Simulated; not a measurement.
All numbers below come from an electronic-structure code, DFT PBE, scalar-relativistic, plane waves, PAW. Cutoff 420 eV, Γ-centred meshes of about 0.25 Å⁻¹ or finer for metals and 0.3 Å⁻¹ for insulators (2π included), Gaussian smearing. No spin polarisation.

A search over trial structures of Ge2Bi2O gave this relaxed cell.

```yaml
crystal:
  lattice:
    - [4.36957, 0.00000, 0.00000]
    - [-2.18478, 3.78416, 0.00000]
    - [0.00000, 0.00000, 9.26023]
  atoms:
    - { symbol: Ge, position: [0.00000, 0.00000, 0.19287] }
    - { symbol: Ge, position: [0.00000, 0.00000, 0.80713] }
    - { symbol: Bi, position: [0.66667, 0.33333, 0.67409] }
    - { symbol: Bi, position: [0.33333, 0.66667, 0.32591] }
    - { symbol: O, position: [0.00000, 0.00000, 0.00000] }
```

Wave vectors count in units of this cell's reciprocal vectors.

Question: Is this structure dynamically stable?

Answer: No. The phonons on a 2×2×1 q mesh of the computed 5-atom cell go imaginary, to 83i cm⁻¹ at q = (0.00, 0.00, 0.00). (Phonon run: 12×12×4 k mesh, Gaussian smearing of 0.10 eV.) A kick in a repeat of the cell lowered it by 3 meV/atom on a coarse mesh, into P1, which no converged run confirmed. Ge is surrounded by 1 O at 1.79 Å and 3 Bi at 2.81 Å; Bi has 3 Ge at 2.81 Å; O is surrounded by 2 Ge at 1.79 Å.

Weakly bound directions are ill-defined at this level, which has no dispersion term. These runs have no spin–orbit coupling, which can matter for Bi. Phonons of metals hang on the k mesh and the smearing.

Wall time of the runs, where recorded: PBE cell relaxation (5 atoms), 2.3 min on one thread; PBE phonon run, 9.5 min on 3 threads. They ran on Arm Neoverse V1. Launch command of the longer: `dft run input.yaml --threads 3 --pin off --max-ram 7680MiB --backend cpu --events-out ev --progress --plain --runs-dir out`. The times give a sense of scale, and aren't a controlled comparison. The hosts were shared, so the times are rough. The program was a development build.
